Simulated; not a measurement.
# TaCuN2: one geometry, two states

An SCF can end in more than one state. Here TaCuN2, a thin slab cut from a crystal, is run from each state found earlier: which lies lowest, and what else changes?

Method: DFT, PBE, with U_eff = 2.03 eV on Cu d, dipole correction along c and an applied field of -0.236 V/Å, plane waves, PAW.

**1. The structure**

Cell: a = 3.085 Å, b = 6.131 Å, c = 19.188 Å, α = 90.00°, β = 90.00°, γ = 88.97°. Nearest neighbours (Å): Ta1: 3 N at 2.04 to 2.16; Cu2: 1 N at 2.24; N3: 1 Ta at 2.16; N4: 2 Ta at 2.04 to 2.08, 1 Cu at 2.24.

As a file:

```cif
data_structure
_symmetry_space_group_name_H-M 'P 1'
_symmetry_Int_Tables_number 1
_cell_length_a 3.0845
_cell_length_b 6.1309
_cell_length_c 19.1876
_cell_angle_alpha 90.000
_cell_angle_beta 90.000
_cell_angle_gamma 88.966
_cell_volume 362.79
loop_
_atom_site_label
_atom_site_type_symbol
_atom_site_fract_x
_atom_site_fract_y
_atom_site_fract_z
_atom_site_occupancy
Ta1 Ta 0.03877 0.64184 0.55512 1
Cu1 Cu 0.54281 0.09622 0.55700 1
N1 N 0.04946 0.66821 0.44300 1
N2 N 0.55371 0.44430 0.52206 1
```

The states: A, no atom with a moment over 0.3 μB (collinear spin); B, N3 up (collinear spin). Each run reads its own saved solution as saved_state.

**2. State A: the run**

File input.yaml:

```yaml
crystal:
  lattice:
    - [3.084516, 0.0, 0.0]
    - [0.110674, 6.129894, 0.0]
    - [0.0, 0.0, 19.18755697]
  atoms:
    - { symbol: Ta, position: [0.03877, 0.641841, 0.55512377] }
    - { symbol: Cu, position: [0.542811, 0.096222, 0.55700457], spin: 1.0 }
    - { symbol: "N", position: [0.049462, 0.668212, 0.44299543] }
    - { symbol: "N", position: [0.553714, 0.444301, 0.5220627] }
kpoints:
  mp_grid: { grid: [6, 3, 1], shift: [0.0, 0.5, 0.0] }
magnetization:
  spin_polarized: true
scf:
  occupations: { method: fermi_dirac }
  lower_state_search: "off"
  max_iter: 200
hamiltonian:
  pseudopotentials: { kind: paw }
  xc: pbe
  hubbard:
    projectors: all-electron-ortho-atomic
    sites: [{ species: Cu, l: d, u_eff: 2.03 }]
efield:
  axis: 3
  dipole_correction: true
  amplitude: -0.236
basis:
  ecutwfc: 420
  fft_grid_basis: typed
output:
  forces: true
  stress: true
  eigenvalues: true
  bader: true
  populations: true
  elf: true
  write_potential: true
  volumetric_format: npy
  dos:
    e_range: [-12, 8]
    de: 0.05
    projected: { site_lists: { Cu: [Cu], "N": ["N"], Ta: [Ta] } }
    method: { smearing: { sigma: 0.1, scheme: gaussian } }
  write_potential_components: true
checkpoint:
  read: saved_state
```

Standard output (excerpt; [...] marks lines left out):

```text
Warning: checkpoint.read: basis.xc_grid differs: saved 1, current 2 (points along each axis for each point of the dense box; where the key is left out runs that use forces, runs that use the stress, dielectric runs by a finite field, finite-displacement phonons, runs of [...]
Warning: RAYON_NUM_THREADS=1 ignored (pool sized by the plan → 1); use --threads N
Ta: projections on atomic orbitals take those of the free atom [Kr 4d10 4f14] 5s2 5p6 5d3 6s2, of charge +0.00 (hamiltonian.pseudopotentials.projection_atoms); the dataset's partial waves leave at most 6.0e-5 of an orbital's norm unspanned inside its sphere
Cu: projections on atomic orbitals take those of the free atom [Ne] 3s2 3p6 3d10 4s1, of charge +0.00 (hamiltonian.pseudopotentials.projection_atoms); the dataset's partial waves leave at most 2.0e-6 of an orbital's norm unspanned inside its sphere
N: projections on atomic orbitals take those of the free atom [He] 2s2 2p3, of charge +0.00 (hamiltonian.pseudopotentials.projection_atoms); the dataset's partial waves leave at most 9.3e-9 of an orbital's norm unspanned inside its sphere
[...]
Pseudopotentials: kind: paw
Pseudopotential: Ta, paw, valence charge 13, recommended cutoff 420 eV (normal), Ta.paw
Pseudopotential: Cu, paw, valence charge 19, recommended cutoff 420 eV (normal), Cu.paw
Pseudopotential: N, paw, valence charge 5, recommended cutoff 420 eV (normal), N.paw
Functional definition: PBE
[...]
Crystal: 4 atoms, lattice volume = 362.794 Å³
Basis set: ecut = 420 eV, 7103 PW (Γ), exchange–correlation on 48×90×270 points (8 copies of the dense FFT grid, shifted against one another)
[...]
WARN: The input density's exchange-correlation potential varies sharply where the density is thin. Do not read a vacuum level from v_tot or v_xc, or from such a field of the output density. On a cell that repeats whose density bears no net charge and no dipole along the vacuum's axis use [...]
Free energy (F): -17318.257060 eV
[...]
E sigma→0 (E₀):  -17318.199505 eV
Entropy (-TS):   -0.115111 eV (-28.778 meV/atom)
Fermi energy:    -3.354707 eV
Dipole field:    D = 0.100076 V/Å  (p = 0.200644 e·Å, saw-weighted, corrected)
Work function:   not extracted (applied field tilts the vacuum); planar V_es + V_field profile in the machine report
Levels:          The Fermi level and band energies are counted from a zero that moves with the ramp; work functions are not
[...]
--- Forces (eV/Å), atoms counted from 1 ---
  atom   1  Ta     0.07774428    -2.15828886    -7.95808510
  atom   2  Cu     0.03726532     0.04536332    -0.34444729
  atom   3  N     -0.05725360     0.61988482     4.63205740
  atom   4  N     -0.05775614     1.49304013     3.67046725
[...]
--- Stress (GPa, compression-positive) ---
       -2.222134      -0.025516       0.071149
       -0.025516      -4.133533      -1.006508
        0.071149      -1.006508      -5.434936
  P = ⅓ Tr σ = -3.9302 GPa (-39.302 kbar)
--- Band table (eV; the first three rows and the last of 20) ---
  k-point 0 ↑: bands = ["-114.2765", "-72.0397", "-71.7620", "-71.7048", "-71.5730", "-38.5377", "-38.4505", "-38.3411", "-17.3954", "-15.5121", "-8.2406", "-7.0114", "-6.5306", "-6.0728", "-5.5353", "-5.4481", "-5.2926", "-5.2548", "-5.1985", "-4.5737", "-3.6903", "-3.1641", "-2.2241", [...]
Occupation matrices written to <dir>
--- Löwdin populations: 4 sites ---
  site symbol       q [e]    m [muB]
     0     Ta     12.1606     0.0000
     1     Cu     18.7607    -0.0000
     2      N      5.2074    -0.0002
     3      N      5.5959    -0.0000
  spilling = 0.006556 (of n_electrons = 42.000000)
--- Bader charges: 4 sites ---
  site symbol  charge [e]  shift [e]    m [muB]
     0     Ta      1.5259     0.0011     0.0000
     1     Cu      0.0321     0.0002     0.0000
     2      N     -0.4126     0.0002    -0.0002
     3      N     -1.1454     0.0011     0.0000
  estimated error of the sums over rays = 4.1e-4 e
```

It took 2.4 min on 1 thread of an x86-64 CPU, shared host; peak memory 0.68 GiB.

**3. State A: levels and charges**

Counts of states in windows (eV from the Fermi level; Gaussian smearing of 0.1 eV), total and projected:

```
from    to  total  Cu d   N p  Ta d
-6.0  -5.0   0.10  0.01  0.04  0.02
-5.0  -4.0   2.12  0.16  1.18  0.50
-4.0  -3.0   3.32  0.35  1.87  0.76
-3.0  -2.0   6.18  4.81  0.69  0.32
-2.0  -1.0   7.94  4.41  1.87  0.94
-1.0   0.0   2.08  0.08  1.18  0.41
 0.0   1.0   3.25  0.07  1.75  0.94
 1.0   2.0   3.10  0.04  1.05  1.58
```

The bands computed are complete only to about 2.6 eV above the Fermi level.

Gathered by element (positive charge: electrons given up):

```
element  atoms  Bader charge (e)  Bader volume (Å³)  Löwdin charge (e)
     Ta      1             +1.53               26.4              +0.84
     Cu      1             +0.03               29.2              +0.24
      N      2    -1.15 to -0.41       17.8 to 21.5     -0.60 to -0.21
```

Löwdin charges rest on a small set of atomic orbitals that misses 0.7 % of the electrons, so they need not add up to the cell's charge and can differ from Bader's even in sign.

Eigenvalues of the corrected shells' occupation matrices:

| atom | shell | spin | eigenvalues |
| --- | --- | --- | --- |
| Cu2 | d | up | 0.95 0.98 0.99 0.99 1.00 |
| Cu2 | d | down | 0.95 0.98 0.99 0.99 1.00 |

**4. State B: the run**

Changes to input.yaml since step 2:

```diff
@@ -7,5 +7,6 @@
     - { symbol: Ta, position: [0.03877, 0.641841, 0.55512377] }
-    - { symbol: Cu, position: [0.542811, 0.096222, 0.55700457], spin: 1.0 }
+    - { symbol: Cu, position: [0.542811, 0.096222, 0.55700457] }
     - { symbol: "N", position: [0.049462, 0.668212, 0.44299543] }
     - { symbol: "N", position: [0.553714, 0.444301, 0.5220627] }
+  symmetry: { detect: false, time_reversal: true }
 kpoints:
```

Standard output (excerpt; [...] marks lines left out):

```text
Warning: checkpoint.read: basis.xc_grid differs: saved 1, current 2 (points along each axis for each point of the dense box; where the key is left out runs that use forces, runs that use the stress, dielectric runs by a finite field, finite-displacement phonons, runs of [...]
Warning: RAYON_NUM_THREADS=1 ignored (pool sized by the plan → 1); use --threads N
Ta: projections on atomic orbitals take those of the free atom [Kr 4d10 4f14] 5s2 5p6 5d3 6s2, of charge +0.00 (hamiltonian.pseudopotentials.projection_atoms); the dataset's partial waves leave at most 6.0e-5 of an orbital's norm unspanned inside its sphere
Cu: projections on atomic orbitals take those of the free atom [Ne] 3s2 3p6 3d10 4s1, of charge +0.00 (hamiltonian.pseudopotentials.projection_atoms); the dataset's partial waves leave at most 2.0e-6 of an orbital's norm unspanned inside its sphere
N: projections on atomic orbitals take those of the free atom [He] 2s2 2p3, of charge +0.00 (hamiltonian.pseudopotentials.projection_atoms); the dataset's partial waves leave at most 9.3e-9 of an orbital's norm unspanned inside its sphere
[...]
WARN: The output density's exchange-correlation potential varies sharply where the density is thin. Do not read a vacuum level from v_tot or v_xc, or from such a field of the output density. On a cell that repeats whose density bears no net charge and no dipole along the vacuum's axis use [...]
Levels:          The Fermi level and band energies are counted from a zero that moves with the ramp; work functions are not
[...]
--- Forces (eV/Å), atoms counted from 1 ---
  atom   1  Ta     0.06735342    -2.41749210    -6.73832734
  atom   2  Cu     0.04397871    -0.02193358    -0.36866784
  atom   3  N     -0.07552345     0.71881171     3.30886828
  atom   4  N     -0.03581336     1.72057919     3.79811464
[...]
--- Stress (GPa, compression-positive) ---
       -1.889077      -0.039323       0.082488
       -0.039324      -4.268049      -1.165331
        0.082488      -1.165335      -4.213876
  P = ⅓ Tr σ = -3.4570 GPa (-34.570 kbar)
--- Band table (eV; the first three rows and the last of 20) ---
[...]
Occupation matrices written to <dir>
--- Löwdin populations: 4 sites ---
  site symbol       q [e]    m [muB]
     0     Ta     12.1611    -0.2642
     1     Cu     18.7639     0.0298
     2      N      5.1882     1.5672
     3      N      5.6177     0.1889
  spilling = 0.006407 (of n_electrons = 42.000000)
--- Bader charges: 4 sites ---
  site symbol  charge [e]  shift [e]    m [muB]
     0     Ta      1.5335     0.0010    -0.1991
     1     Cu      0.0158     0.0002     0.0292
     2      N     -0.3764     0.0003     1.5261
     3      N     -1.1729     0.0011     0.1764
  estimated error of the sums over rays = 3.8e-4 e
```

It took 52 s on 1 thread of an x86-64 CPU, shared host; peak memory 0.69 GiB.

**5. What state B looks like**

Counts of states in windows (eV from the Fermi level; Gaussian smearing of 0.1 eV), total and projected:

```csv
from,to,total,up,down,Cu d,N p,Ta d
-6.0,-5.0,0.07,0.04,0.03,0.00,0.03,0.02
-5.0,-4.0,1.94,1.15,0.79,0.14,1.06,0.45
-4.0,-3.0,3.16,1.67,1.49,0.36,1.75,0.71
-3.0,-2.0,7.03,3.69,3.34,5.16,1.04,0.46
-2.0,-1.0,7.16,3.51,3.65,4.01,1.77,0.77
-1.0,0.0,2.53,1.73,0.80,0.14,1.34,0.52
0.0,1.0,2.03,0.88,1.14,0.07,0.50,1.01
1.0,2.0,3.33,1.38,1.94,0.04,1.32,1.48
```

The bands computed are complete only to about 3.0 eV above the Fermi level.

By element, from the tables in the log (a charge is positive for electrons lost):

```csv
element,atoms,Bader charge (e),Bader volume (Å³),Löwdin charge (e),"Bader moment, size (μB)"
Ta,1,+1.53,26.1,+0.84,0.20
Cu,1,+0.02,29.3,+0.24,0.03
N,2,-1.17 to -0.38,18.0 to 20.9,-0.62 to -0.19,0.18 to 1.53
```

Löwdin charges rest on a small set of atomic orbitals that misses 0.6 % of the electrons, so they need not add up to the cell's charge and can differ from Bader's even in sign.

Eigenvalues of the corrected shells' occupation matrices:

| atom | shell | spin | eigenvalues |
| --- | --- | --- | --- |
| Cu2 | d | up | 0.96 0.98 0.99 0.99 1.00 |
| Cu2 | d | down | 0.96 0.98 0.98 0.99 1.00 |

The main site moments: N3 up.

**6. Comparison**

```csv
state,free energy (meV/atom),largest site moment (μB),size of the net moment (μB/cell),gap (eV),pressure (GPa),largest force (eV/Å),SCF cycles
A,62.4,0.00,0.00,metal,-3.9,8.25,46
B,0.0,1.53,1.53,metal,-3.5,7.16,10
```

**Reading.** State B wins by 62.4 meV per atom over A. Every run converged, so convergence alone does not show that a state is the lowest.

Limits of this run: the exchange-correlation potential is rough where the density is thin; the k mesh is coarse if the cell is a metal; atoms or cell far from equilibrium; stress is the mean over slab and vacuum.
